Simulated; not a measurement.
input.yaml

```yaml
crystal:
  lattice:
    - [14.0, 0.0, 0.0]
    - [0.0, 14.4, 0.0]
    - [0.0, 0.0, 14.8]
  atoms:
    - { symbol: Pa, position: [0.5, 0.5, 0.5], spin: 3.0 }
  symmetry: { detect: false, time_reversal: true }
hamiltonian:
  xc: pbesol
  pseudopotentials:
    kind: paw
    paw:
      Pa: "pseudopotentials/Pa.paw"
basis:
  ecutwfc: 420
  fft_grid_basis: typed
kpoints:
  mp_grid: { grid: [1, 1, 1], shift: [0, 0, 0] }
magnetization:
  spin_polarized: true
scf:
  occupations: { method: fermi_dirac, width: 0.01 }
output:
  write_density: true
  write_potential: true
  elf: true
  volumetric_format: npy
```

Output

```
Warning: the record states the generating functional pbe (its physics header spells it `PBE`), which answers neither for hamiltonian.xc's functional nor for the pbesol family's — results may be inconsistent (PPs are generated against a specific XC)
band count auto-derived: 16 (N_el = 13.0; filled up to band 7; 12 by the electrons, moments and atoms)
Engine: dft, aarch64-unknown-linux-gnu
Pseudopotentials: kind: paw
Pseudopotential: Pa, paw, valence charge 13, recommended cutoff 420 eV (normal) 
Functional definition: PBEsol
  exchange = pbesol_x
  correlation = pbesol_c
Crystal: 1 atoms, lattice volume = 2983.680 Å³
Basis set: ecut = 420 eV, 58327 PW (Γ)
Bands: 16, of which v1, the nominal top of the filled ones, is band 7 counted from 1 (6 counted from 0)
Symmetry: 1 space group operations
k-points: 1
Non-local potential: Pa, projectors of the file, l = 0: 3, l = 1: 2, l = 2: 2, l = 3: 3
PAW form: soft (Blöchl's): semilocal exchange-correlation on the pseudo side does not see the compensation charge
PAW frozen core: Pa, regenerated for the run's functional, and the local potential with it (the file was generated under x = pbe(κ = 0.804, μ = 0.2195149727645171), c = pbe(β = 0.06672455060314922))
PAW one-centre angular grid: Pa, 590 points (default); XC on 64 Gauss nodes
Initial density: superposition of atomic densities (neutral atoms: chi_scale 0, normalization atom)
Starting moments: Σ|m| = 3 μB on 1 of 1 site
Initial wavefunctions: pseudopotential atomic-orbital guess
Functional: x = pbesol(κ = 0.804, μ = 0.12345679012345678), c = pbesol(β = 0.046)
iter 1 solved again at ethr=1.23e-3 eV; its pass at ethr=3.10e-3 eV (dr2=1.60e-1 eV) is discarded
SCF iter   1: F=—  HF=-13457.914866 eV  |F-HF|=—  |Δ(HF+E_count)|=         —  Δρ=1.88e-3 (↑1.88e-3 ↓1.18e-4)  dr2=1.60e-1  dr2_m=2.32e-2  M=3.000 μB ∫|m|=3.001 μB  β_m=0.30  ethr=1.23e-3  ⟨swp⟩=3.0  Hψ=451  notcnv=0
Mixer restart at iter 1: flushing history
automatic band count: the SCF goes on with 24 bands, as 16 were too few: the levels above may hold too much charge
spin=Collinear: Resta preconditioning applied to the charge; magnetization (m = ρ↑ − ρ↓) channel mixes plain (no charge-response kernel on spin).
SCF iter   2: F=—  HF=-13458.021504 eV  |F-HF|=—  |Δ(HF+E_count)|=   1.07e-1  Δρ=1.37e-3 (↑1.37e-3 ↓9.13e-5)  dr2=6.30e-2  dr2_m=1.41e-2  M=3.000 μB ∫|m|=3.000 μB  β_m=0.61  ethr=1.23e-3  ⟨swp⟩=2.5  Hψ=80  notcnv=0
SCF iter   3: F=—  HF=-13458.551822 eV  |F-HF|=—  |Δ(HF+E_count)|=         —  Δρ=4.26e-3 (↑4.26e-3 ↓1.16e-4)  dr2=2.41e-1  dr2_m=1.25e-1  M=3.000 μB ∫|m|=3.002 μB  β_m=1.00  ethr=4.85e-4  ⟨swp⟩=4.0  Hψ=126  notcnv=0  κ⁻¹=1.0e0(r=1)
SCF iter   4: F=—  HF=-13459.070210 eV  |F-HF|=—  |Δ(HF+E_count)|=   5.18e-1  Δρ=6.59e-3 (↑6.59e-3 ↓6.11e-4)  dr2=3.54e0  dr2_m=2.55e-1  M=3.000 μB ∫|m|=3.003 μB  β_m=0.61  ethr=3.85e-4  ⟨swp⟩=5.0  Hψ=177  notcnv=0  defer=1
...
WARN: The output density's exchange-correlation potential varies sharply where the density is thin. Do not read a vacuum level from v_tot or v_xc, or from such a field of the output density. On a cell that repeats whose density bears no net charge and no dipole along the vacuum's axis use v_es (v_loc + v_h of the components); under efield.dipole_correction with no amplitude use v_es + v_field, which holds any external_charges[].barrier, or the levels of the report's work_function block, which leave it out; under a non-zero efield.amplitude the vacuum is tilted and has no level; on a cell that repeats and bears such a dipole with no correction it is tilted too, and efield.dipole_correction with no amplitude gives each side of its ramp a level where efield: is served; in a cell that repeats whose density bears a net charge (total_charge, or a fill off its count) it is curved and has none; of a slab under crystal.periodic whose density bears no net charge use v_es, which has a level on each side, short of where the two are joined; of another it falls or rises all the way out and has none; of a slab beside external_charges read slab_vacuum_level instead, which it has where they leave it neutral. The grid or the basis barely resolves most such structure, and the values can differ between equally converged runs; as a rule a tighter scf.convergence.dr2_threshold does not remove it. Where the density itself ripples (under the LDA too) a higher basis.ecutwfc lessens it. The files hold the spikes' plane waves up to the density's cutoff. Files: v_tot_of_output_density and the like, and their columns of v_z.tsv (output.write_potential); v_xc_of_output_density and the like, and their columns of v_comp_z.tsv (output.write_potential_components). Measured: with its Gaussian average of σ = 0.25 Å subtracted twice, the exchange-correlation potential is over 0.1 eV at 19333 of the grid points where the equally averaged density (valence and model cores) is under 1e-3 e/Å³, and 4.69 eV at the most among them, at an averaged density of 2.0e-6 e/Å³. The input density's (outcome.potential() and, of a run that writes arrays, v_tot and v_xc) is over 0.1 eV, so measured, at 19335 points of its own thin density, 4.70 eV at the most. See output.write_potential in the manual, Limitations
SCF converged after 59 iterations
Stability not told: the SCF's own minimisation came to no verdict on its close, and a probe of this close did not settle it; the lowest value that the minimisation read is 1.1e-2 (residual 1.8e-2): no lower mode is shown, and none is ruled out
Magnetization: 3.0000 μB (8.0000 up, 5.0000 down)
Absolute magnetization: 3.3221 μB (∫|ρ↑−ρ↓|, with the PAW one-centre terms)
Spin contamination: 0.1086 ħ² per cell (⟨S²⟩ above its minimum at these occupations)
Per-site moments (μB) at R_I (Å): [(2.999929188707549, 5.775)]
Free energy (F): -13458.914970 eV
Harris-Foulkes:  -13458.914970 eV  (|F-HF|=4.99e-9)
Internal energy: -13458.914920 eV  (E = F + TS)
E sigma→0 (E₀):  -13458.914945 eV
Entropy (-TS):   -0.000050 eV (-0.050 meV/atom)
Fermi energy:    -2.590773 eV
--- Per-component energies (eV) ---
  E_band       = -237.308669
  E_kinetic    = 236.574009
  E_local      = -1909.361940  (includes V_loc(G=0)·N_el)
  E_nonlocal   = 220.491226
  E_hartree    = 748.753351
  E_xc         = -217.912848
  E_vxc        = -158.076225  (∫ρ·V_xc dr)
  E_paw        = -12297.997166  (= ΣΔE_a)
  E_vpaw       = -124.440418  (= ΣTr[D̂ρ^β])
  E_aug_tail   = 0.000005  (compensation charges beyond the density's cutoff)
  E_ewald      = -239.619320
  E_core_change = 0.157762  (= ΣΔE_core)
  E_smearing   = -0.000050  (= −TS)
  E_closure    = -0.000000  (closes the sum)
  Σ components = -13458.914970   (vs F -13458.914970, Δ=0.00e0)
--- Band table (eV) ---
  k-point 0 ↑: bands = ["-45.6488", "-22.4639", "-22.4425", "-22.4010", "-4.0666", "-2.7313", "-2.6900", "-2.6754", "-2.5082", "-2.4537", "-2.3396", "-2.2725", "-2.2717", "-2.2234", "-2.2121", "-2.1929", "-2.0950", "-0.9858", "-0.9809", "-0.8190", "-0.0414", "0.5581", "0.6000", "0.8537"]
  k-point 0 ↓: bands = ["-44.4970", "-21.5053", "-21.3160", "-21.2642", "-3.6068", "-1.8050", "-1.7632", "-1.7090", "-1.6562", "-1.6285", "-1.5763", "-1.5730", "-1.4644", "-1.3342", "-1.0716", "-0.9931", "-0.8924", "-0.8465", "-0.5439", "-0.5343", "0.0008", "0.6091", "0.6776", "0.8585"]
```

Launched by

```sh
dft run input.yaml --threads 4 --pin off --max-ram 8192MiB --backend cpu --events-out ev --progress --plain --runs-dir out
```

On 4 threads of Arm Neoverse V1 (shared host) this took about 190 s of wall time and 710 s of CPU time, with 1.6 GiB at the peak.
